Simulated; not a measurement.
Charge transition levels of Ta started on a Si site in β-Si3N4 (first site at 0.232, 0.406, 0.417 in fractions of the cell)

Supercell of 42 atoms (a = 7.625 Å, b = 7.625 Å, c = 8.731 Å, α = 90.00°, β = 90.00°, γ = 120.00°), the single k point (¼, ¼, ¼) without its symmetry partners, the program with PAW and plane waves, without spin–orbit coupling. Each charge state was relaxed with PBEsol; other functionals are single points on PBEsol atoms; where several starts ran, each row takes the lowest. The valence top and gap of the host come from its small cell on a dense mesh, with the band extrema sought between the mesh points, lined up by the mean potential. Energies hold the monopole and alignment terms (assumed dielectric constant 8) and put the Fermi level at the host's valence top.

PBEsol (host gap 4.19 eV):

```
charge  energy less that of q = +1 (eV)  moment (μB)  nearest atoms to the placed atom or the middle of the vacant sites (Å)
    +1                            0.000  0 (no spin)                                          N 1.90, N 1.90, N 1.92, N 1.92
     0                            2.494          1.0                                          N 1.92, N 1.92, N 1.96, N 2.02
    −1                            6.094  0 (no spin)                                          N 1.92, N 1.92, N 1.98, N 2.10
```

**Question.** Where do the PBEsol transition levels lie? A level (q/q′) is [E(q′) − E(q)]/(q − q′).

**Answer.** Among the charges computed, from the valence top: (+1/0) at 2.49 eV; (0/−1) at 3.60 eV.

HSE06 (host gap 5.76 eV):

```
charge  energy less that of q = +1 (eV)  moment (μB)  nearest atoms to the placed atom or the middle of the vacant sites (Å)
    +1                            0.000  0 (no spin)                                          N 1.90, N 1.90, N 1.92, N 1.92
     0                            3.260          1.0                                          N 1.92, N 1.92, N 1.96, N 2.02
```

**Question.** Where do the HSE06 transition levels lie? A level (q/q′) is [E(q′) − E(q)]/(q − q′).

**Answer.** Among the charges computed, from the valence top: (+1/0) at 3.26 eV.

r²SCAN (host gap 4.98 eV):

| charge | energy less that of q = +1 (eV) | moment (μB) | nearest atoms to the placed atom or the middle of the vacant sites (Å) |
| --- | --- | --- | --- |
| +1 | 0.000 | 0 (no spin) | N 1.90, N 1.90, N 1.92, N 1.92 |
| 0 | 2.737 | 1.0 | N 1.92, N 1.92, N 1.96, N 2.02 |

**Question.** Where do the r²SCAN transition levels lie? A level (q/q′) is [E(q′) − E(q)]/(q − q′).

**Answer.** Among the charges computed, from the valence top: (+1/0) at 2.74 eV.

**Question.** By HSE06 the formation energies against the elements at the valence top are -0.30 eV (q = +1), 2.96 eV (q = 0). Which of these states is stable with the Fermi level 2.88 eV above the valence top?

**Answer.** E(q) + q·E_F gives 2.58 eV (q = +1), 2.96 eV (q = 0), so q = +1 (charges beyond the list could lie lower).

The alignment term reaches 0.38 eV here, and the levels are uncertain by a good part of that.

Ta on the Si site is a deep donor: all three functionals place (+1/0) somewhat above the middle of their own gap, far from the conduction band, so the substitution should not by itself give shallow n-type conduction. Ta has one valence electron more than Si. In the positive state it is formally Ta(V) with an empty 5d shell, and the neutral state's moment of 1.0 μB fits a single electron in a mainly Ta 5d orbital. Such orbitals are antibonding towards N, which explains why the Ta–N bonds lengthen as electrons are added. The lengthening is uneven, with the longest listed bond going from 1.92 to 2.10 Å between the positive and negative states, which suggests that the added charge occupies a directional d orbital coupled to a local distortion. PBEsol also finds an acceptor level in the upper gap, making Ta amphoteric there. However, the negative state was computed only with paired electrons, and a high-spin d² arrangement, common in near-tetrahedral surroundings, could lie lower and bring that level down.

Wall times, where recorded: PBEsol single point (5 runs), 1.8 to 6.9 s each on 7 to 8 threads, plus one NVIDIA GB300 GPU for 2 of the runs; r2SCAN single point (7 runs), 2.2 to 31 s each on 2 to 8 threads, plus one NVIDIA GB300 GPU for one of the runs; PBEsol relaxation (3 runs, 42 atoms), 14 to 34 s each on 7 threads; HSE06 single point (6 runs), 12 to 92 s each on 2 to 8 threads, plus one NVIDIA GB300 GPU for one of the runs. They ran on 2 to 8 threads of Arm Neoverse V2 (where recorded), plus one NVIDIA GB300 GPU for 4 of the runs. Launch command of the longest: `dft run in.yaml --threads 7 --pin off --max-ram 13300MiB --runs-dir r --events-out ev --progress --plain`. Each time covers all that its run computed. Some machines were shared, and the program was a development build.
